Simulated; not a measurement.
AlP, 2 atoms in the cell. The structure is cubic, space group Fm-3m (No. 225). Conventional cell: a = 5.643 Å, b = 5.643 Å, c = 5.643 Å, α = 90.00°, β = 90.00°, γ = 90.00°. Al (site symmetry m-3m) is surrounded by 6 P at 2.82 Å. Around P (site symmetry m-3m) lie 6 Al at 2.82 Å. The cell was built by a generator and needn't be a form met in nature.

```yaml
Program: an electronic-structure code
Task: relaxation of cell and atoms
Functional: PBE
Dispersion: D4
Potentials_or_basis: built-in PAW
Cutoff: "420 eV (not typed: the program's choice for these potentials)"
k_mesh: 8 × 8 × 8
Occupations: fermi-dirac, width 0.05 eV
Spin: no spin polarisation
```

Potentials or basis: built-in PAW.

The run is started by

```bash
$ dft run input.yaml --threads 2 --pin off --max-ram 5632MiB --backend cpu --events-out ev --progress --plain --runs-dir out
```

Hardware: 2 threads of Arm Neoverse V2, with other jobs on the host.

Task: Estimate the wall time of this run.

Result: Run time: 3.6 s on 2 threads of Arm Neoverse V2 (shared host), peak memory 0.28 GiB. Counts: scf iterations 31, plane waves 609, k points 29, bands 8, ion steps 6.
